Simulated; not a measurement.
# Ac2O3 (La2O3 type): a single-point run

Aim: a sound single-point run of Ac2O3 (La2O3 type). The structure is shown as the input types it.

Program: an electronic-structure code. Level of theory: DFT PBE, scalar-relativistic, plane waves, PAW. These are calculated values, not measurements.

1 further run of the same task is left out (it didn't finish).

## (1) Starting point

Symmetry: P-3m1, No. 164, trigonal system. Conventional cell: a = 4.100 Å, b = 4.100 Å, c = 6.382 Å, α = 90.00°, β = 90.00°, γ = 120.00°. Ac (site symmetry 3m) has 7 O at 2.47 to 2.84 Å as nearest neighbours. Around O (site symmetry -3m) lie 6 Ac at 2.84 Å. O (site symmetry 3m) has 4 Ac at 2.47 to 2.53 Å as nearest neighbours.

As a file:

```cif
data_structure
_symmetry_space_group_name_H-M 'P-3m1'
_symmetry_Int_Tables_number 164
_cell_length_a 4.0998
_cell_length_b 4.0998
_cell_length_c 6.3824
_cell_angle_alpha 90.000
_cell_angle_beta 90.000
_cell_angle_gamma 120.000
_cell_volume 92.91
loop_
_atom_site_label
_atom_site_type_symbol
_atom_site_symmetry_multiplicity
_atom_site_Wyckoff_symbol
_atom_site_fract_x
_atom_site_fract_y
_atom_site_fract_z
_atom_site_occupancy
Ac1 Ac 2 d 0.33333 0.66667 0.24679 1
O1 O 1 a 0.00000 0.00000 0.00000 1
O2 O 2 d 0.33333 0.66667 0.64348 1
```

## (2) Running it

File input.yaml:

```yaml
crystal:
  lattice:
    - [4.099833594779, -1.077349388746e-10, 0.0]
    - [-2.049916797296, 3.550560044422, 0.0]
    - [0.0, 0.0, 6.3823856843]
  atoms:
    - { symbol: Ac, position: [0.3333333333333, 0.6666666666667, 0.246791107] }
    - { symbol: Ac, position: [0.6666666666667, 0.3333333333333, 0.753208893] }
    - { symbol: O, position: [0.0, 0.0, 0.0] }
    - { symbol: O, position: [0.3333333333333, 0.6666666666667, 0.6434769444] }
    - { symbol: O, position: [0.6666666666667, 0.3333333333333, 0.3565230556] }
basis:
  ecutwfc: 600
  ecutrho_ratio: 5
kpoints:
  mp_grid: { grid: [6, 6, 4] }
hamiltonian:
  xc: pbe
scf:
  occupations: { method: fixed }
  max_iter: 50
output:
  forces: true
  stress: true
```

On the command line:

```
$ dft run input.yaml --threads 4 --pin off --max-ram 8192MiB --backend cpu --events-out ev --progress --plain --runs-dir out
```

What happens when this is run?

The program finished normally. Convergence says nothing about whether the input makes sense.

Fixed occupations are right only where a gap separates filled from empty bands at every k-point. This system has one (3.52 eV on the mesh), so they are sound here.

The occupations need no remedy; a run with other occupations serves as a check.

Of two timed runs behind this (inputs of 5 atoms), the shorter took 3.6 s of wall time and the longer 38 s, on 4 threads of AMD EPYC 7R43 (Zen 3). Of these: PBE single point, 38 s. The hosts were shared, and the program was a development build.
